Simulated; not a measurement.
**ZrH2 (fluorite): equation of state and elastic constants**

One table from this session's results is given with a row withheld; the runs are named, their logs left out.

Program: an electronic-structure code. Level of theory: DFT PBEsol, scalar-relativistic, plane waves, PAW. These are calculated values, not measurements.

## The system as given

Symmetry: Fm-3m, No. 225, cubic system. Conventional cell: a = 4.764 Å, b = 4.764 Å, c = 4.764 Å, α = 90.00°, β = 90.00°, γ = 90.00°. Around Zr (site symmetry m-3m) lie 8 H at 2.06 Å. H (site symmetry -43m) has 4 Zr at 2.06 Å as nearest neighbours.

Structure file:

```
CELL_PARAMETERS angstrom
0.00000 2.38186 2.38186
2.38186 0.00000 2.38186
2.38186 2.38186 0.00000
ATOMIC_POSITIONS crystal
Zr 0.00000 0.00000 0.00000
H 0.25000 0.25000 0.25000
H 0.75000 0.75000 0.75000
```

An earlier run at PBEsol left this cell at 9.009 Å³/atom and -0.09 GPa (10×10×10 mesh).

Volume factors to run: 0.980, 1.020, 0.960, 1.040.

The first run:

Contents of input.yaml:

```yaml
crystal:
  lattice:
    - [0.0, 2.3658772654, 2.3658772654]
    - [2.3658772654, 0.0, 2.3658772654]
    - [2.3658772654, 2.3658772654, 0.0]
  atoms:
    - { symbol: Zr, position: [0.0, 0.0, 0.0] }
    - { symbol: H, position: [0.25, 0.25, 0.25] }
    - { symbol: H, position: [0.75, 0.75, 0.75] }
basis:
  ecutwfc: 420
  ecutrho_ratio: 4
kpoints:
  mp_grid: { grid: [10, 10, 10] }
hamiltonian:
  xc: pbesol
scf:
  occupations: { method: gaussian, width: 0.05 }
output:
  forces: true
  stress: true
  eigenvalues: true
```

Steps of the session up to this table: Scaling the volume by 0.980; Volume × 1.020; Scaling the volume by 0.960; Scaling the volume by 1.040.

One of the session's tables, all rows but one given; the rest of the session is left out.

It belongs to the step «Energy and pressure against volume». 

```
volume (Å³/atom)  energy (meV/atom)  pressure (GPa)
           8.648               6.65            6.23
           8.828                  ?               ?
           9.009               0.00           -0.09
           9.189               1.65           -2.81
           9.369               6.23           -5.27
```

**Question.** Estimate the row for volume (Å³/atom) = 8.828.

Worked estimate for «energy (meV/atom)». A straight line through the neighbours (8.648, 6.65) and (9.009, 0.00) gives 6.65 + (0.00 − 6.65) × (8.828 − 8.648) / (9.009 − 8.648) = 3.33; a parabola fitted to 3 rows on both sides gives 1.67.

The run gave: energy (meV/atom): 1.55; pressure (GPa): 2.91. In «energy (meV/atom)» the line misses by +1.78 and the parabola by +0.12.

Wall times with 3 atoms in the input, where recorded: PBEsol single point (5 runs), 0.77 to 1.8 s each; PBEsol elastic-constant run, 11 s. They ran on 4 threads (processor not recorded). The times give a sense of scale, and aren't a controlled comparison. The program was a development build.
